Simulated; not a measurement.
# TlBr: the band gap up the ladder of functionals

The task here is to estimate one member of a computed series from the others.

The runs shown are made with an electronic-structure code. PAW datasets, plane waves. The values are computed, spin-unpolarised, and not measurements.

**The structure to begin with**

The cell was relaxed beforehand with r2SCAN.

Space group Pm-3m (No. 221), cubic; a = 3.995 Å in the conventional setting, 31.88 Å³ an atom. Tl has 8 Br at 3.46 Å; Br has 8 Tl at 3.46 Å.

Structure file:

```cif
data_structure
_symmetry_space_group_name_H-M 'Pm-3m'
_symmetry_Int_Tables_number 221
_cell_length_a 3.9949
_cell_length_b 3.9949
_cell_length_c 3.9949
_cell_angle_alpha 90.000
_cell_angle_beta 90.000
_cell_angle_gamma 90.000
_cell_volume 63.76
loop_
_atom_site_label
_atom_site_type_symbol
_atom_site_symmetry_multiplicity
_atom_site_Wyckoff_symbol
_atom_site_fract_x
_atom_site_fract_y
_atom_site_fract_z
_atom_site_occupancy
Tl1 Tl 1 a 0.00000 0.00000 0.00000 1
Br1 Br 1 b 0.50000 0.50000 0.50000 1
```

Set-up of the first run:

input.yaml

```yaml
crystal:
  lattice:
    - [3.9949064133, 0.0, 0.0]
    - [0.0, 3.9949064133, 0.0]
    - [0.0, 0.0, 3.9949064133]
  atoms:
    - { symbol: Tl, position: [0.0, 0.0, 0.0] }
    - { symbol: Br, position: [0.5, 0.5, 0.5] }
kpoints:
  mp_grid: { grid: [6, 6, 6] }
  band_path:
    path:
      - [[0.0, 0.0, 0.0], [0.0, 0.5, 0.0], [0.5, 0.5, 0.0], [0.0, 0.0, 0.0], [0.5, 0.5, 0.5], [0.0, 0.5, 0.0]]
      - [[0.5, 0.5, 0.5], [0.5, 0.5, 0.0]]
    npoints: 10
hamiltonian:
  xc: pbe
scf:
  occupations: { method: fermi_dirac, width: 0.02 }
  n_extra_bands: 4
output:
  forces: true
  stress: true
  eigenvalues: true
```

Steps of the session up to this table: PBE bands along the symmetry lines; r2SCAN; HSE06 at the same geometry; PBE+SOC at the same geometry; Quasiparticle levels, G0W0@PBE; PBE0.

One of the session's tables, all rows but one given; the rest of the session is left out.

| level | gap (eV) |
| --- | --- |
| PBE | 1.88 |
| r2SCAN | 2.33 |
| HSE06 | 2.58 |
| PBE+SOC | 1.29 |
| G0W0@PBE (190 empty bands) | 2.89 |
| PBE0 | ? |

Estimate the missing values for PBE0.

The run gave: gap (eV): 3.22. In the column «gap (eV)» it is the highest.

Meshes: PBE 6×6×6, r2SCAN 6×6×6, HSE06 4×4×4, PBE+SOC 6×6×6, PBE0 4×4×4

PBE+SOC gives the least gap, 1.29 eV, and PBE0 the largest, 3.22 eV. PBE reaches 65 % of the G0W0@PBE value, and r2SCAN 80 %. PBE0 lies 0.63 eV above HSE06, which differs from it by screening the long-range exchange. The levels disagree on whether the gap is direct. G0W0 here is at a finite number of bands, screening cutoff and k mesh, not at the basis limit.

To keep in mind: Warnings in the runs' records: stress scf threshold loose, stress exchange threshold loose.

Run times: 6 timed runs behind this (inputs of 2 atoms) needed 1.5 to 22 s of wall time each (median 12 s), on 2 threads (processor not recorded). Of these: PBE band structure, 1.5 s; r2SCAN single point, 2.3 s; PBE0 single point, 21 s; HSE06 single point, 22 s. This isn't a like-for-like benchmark. The program was a development build.
